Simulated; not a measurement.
# LiCl: a trial structure relaxed

Where does this trial cell of LiCl go when cell and atoms are let free, and does the end survive a random kick?

Method: DFT PBE, scalar-relativistic, plane waves, PAW.

**1. Starting point**

Symmetry: P2_1/c, No. 14, monoclinic system. The conventional cell has a = 4.229 Å, b = 3.005 Å, c = 7.309 Å, α = 90.00°, β = 100.01°, γ = 90.00°. Li (site symmetry 1) is surrounded by 5 Cl at 2.18 to 2.26 Å. Cl (site symmetry 1) has 5 Li at 2.18 to 2.26 Å as nearest neighbours.

Coordinates:

```
Li Cl
1.0
     4.22930    0.00000    0.00000
     0.00000    3.00518    0.00000
    -1.26994    0.00000    7.19830
Li Cl
4 4
Direct
  0.22594 0.65954 0.88717
  0.77406 0.15954 0.61283
  0.77406 0.34046 0.11283
  0.22594 0.84046 0.38717
  0.27406 0.34046 0.61283
  0.72594 0.84046 0.88717
  0.72594 0.65954 0.38717
  0.27406 0.15954 0.11283
```

The cell is invented: 5-connected net, two elements alternating (P2_1/c, No. 14). The dimensions are guesses.

**2. The guess as it stands, on a coarse mesh**

Input file input.yaml:

```yaml
crystal:
  lattice:
    - [4.22930133, 0.0, 0.0]
    - [0.0, 3.00517827, 0.0]
    - [-1.26994017, 0.0, 7.19830212]
  atoms:
    - { symbol: Li, position: [0.22593868, 0.65954281, 0.88716889] }
    - { symbol: Li, position: [0.77406132, 0.15954281, 0.61283111] }
    - { symbol: Li, position: [0.77406132, 0.34045719, 0.11283111] }
    - { symbol: Li, position: [0.22593868, 0.84045719, 0.38716889] }
    - { symbol: Cl, position: [0.27406132, 0.34045719, 0.61283111] }
    - { symbol: Cl, position: [0.72593868, 0.84045719, 0.88716889] }
    - { symbol: Cl, position: [0.72593868, 0.65954281, 0.38716889] }
    - { symbol: Cl, position: [0.27406132, 0.15954281, 0.11283111] }
basis:
  ecutwfc: 420
kpoints:
  mp_grid: { grid: [4, 6, 4] }
hamiltonian:
  xc: pbe
scf:
  occupations: { method: gaussian, width: 0.1 }
  lower_state_search: "off"
output:
  forces: true
  stress: true
  eigenvalues: true
```

Started as:

```
$ dft run input.yaml --threads 1 --pin off --max-ram 2560MiB --backend cpu --events-out ev --progress --plain --runs-dir out
```

The session goes on with these runs: coarse relaxation; full relaxation; kick test: the unmoved cell on a coarse mesh; random kick, then relaxation.

Before running it: what results should come out? Wanted: conventional cell; volume; energy over the elements; gap on the mesh.

**Answer**, as computed:

```
                                                              quantity                                                                      value
                                symmetry at the end (tolerance 0.02 Å)                                                space group Fm-3m (No. 225)
                                                     conventional cell  a = 5.149 Å, b = 5.149 Å, c = 5.149 Å, α = 90.00°, β = 90.00°, γ = 90.00°
                                                                volume                                                              17.07 Å³/atom
energy over the elements (uncorrected; H, N, O, F and Cl as molecules)                                                              -1.85 eV/atom
                                                       gap on the mesh                                                                    6.26 eV
```

In words: The symmetry goes from space group P2_1/c (No. 14) to space group Fm-3m (No. 225), and the volume per atom grows by 49.2 % from the first guess. It lies below the elements, which doesn't yet make it stable: competing phases were not computed in this session. It survived the kick, though modes of other wave vectors, which need another repeat, weren't probed. A measured lattice constant a of LiCl is 5.13988 Å (298.15 K; a printed reference work, data compilation); the calculated 5.149 Å misses it by +0.2 %. That is the cell relaxed with PBE. The calculation is for a static lattice.

**Sources of the measured values.**

From a printed reference work, data compilation, for a bulk crystal of LiCl at 298.15 K: lattice constant a 5.13988 Å.

Wall times, where recorded: PBE single point (2 runs, 8 atoms), 2.2 to 6 s each; PBE cell relaxation (3 runs, 2 to 8 atoms), 2.4 to 74 s each. They ran on one thread of Arm Neoverse V1. The times give a sense of scale, and aren't a controlled comparison. The hosts were shared with other jobs. The program was a development build.
